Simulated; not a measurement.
Structure: ScBi as a honeycomb monolayer, at its r2SCAN minimum. The sheet's in-plane cell has a = 4.867 Å, b = 4.867 Å (γ = 120.0°), and its outermost atoms lie 0.00 Å apart along the normal. Sc is surrounded by 3 Bi at 2.81 Å; Bi is surrounded by 3 Sc at 2.81 Å.

4 runs of the program on this cell differ in the functional (and in the settings that go with it). Levels are in eV from each run's valence top; v1 is the last filled band, c1 the first empty one.

Run A, mean stress -0.1 N/m (compression positive):

| point | v2 | v1 | c1 | c2 |
| --- | --- | --- | --- | --- |
| Γ | -0.85 | -0.24 | 3.00 | 3.35 |
| M | -0.17 | -0.06 | 3.09 | 3.25 |
| K | -0.96 | 0.00 | 2.86 | 2.95 |

Run B, mean stress 0.0 N/m (compression positive):

| point | v2 | v1 | c1 | c2 |
| --- | --- | --- | --- | --- |
| Γ | -0.66 | -0.18 | 1.86 | 2.11 |
| M | -0.05 | -0.02 | 2.03 | 2.09 |
| K | -0.72 | 0.00 | 1.82 | 1.85 |

Run C, mean stress -0.1 N/m (compression positive):

| point | v2 | v1 | c1 | c2 |
| --- | --- | --- | --- | --- |
| Γ | -0.83 | -0.23 | 2.28 | 2.63 |
| M | -0.18 | -0.06 | 2.39 | 2.53 |
| K | -0.94 | 0.00 | 2.16 | 2.25 |

Run D, mean stress -1.0 N/m (compression positive):

| point | v2 | v1 | c1 | c2 |
| --- | --- | --- | --- | --- |
| Γ | -0.66 | -0.21 | 1.40 | 1.75 |
| M | -0.12 | 0.00 | 1.65 | 1.69 |
| K | -0.71 | -0.07 | 1.48 | 1.53 |

Task: Match the runs to LDA, r2SCAN, HSE06, PBE0.

Result: A is PBE0, B is r2SCAN, C is HSE06, D is LDA. In order of the gap: LDA 1.40, r2SCAN 1.82, HSE06 2.16, PBE0 2.86 eV.

No spin polarisation. The prototype was imposed, so other structures may be more stable.

Spin-orbit coupling is left out; in compounds of Pb, Bi, Tl or Hg it can lower a gap by up to about 1 eV, split its edges or invert the bands.

The stress of a hybrid is loosely converged in these runs.

Time and hardware: 7 timed runs behind this (inputs of 2 atoms) took 3.7 to 64 s of wall time each (median 10 s), on 2 threads of AMD EPYC 7R13 (Zen 3), plus one NVIDIA H100 GPU for 4 of the runs. Of these: LDA single point, 3.7 s on 2 threads; r2SCAN single point, 9.9 s on 2 threads; PBE relaxation, 33 s on one NVIDIA H100 GPU, with 2 threads; PBE0 single point, 64 s on one NVIDIA H100 GPU, with 2 threads. The times give a sense of scale, and aren't a controlled comparison. The hosts were shared, and the program was a development build.
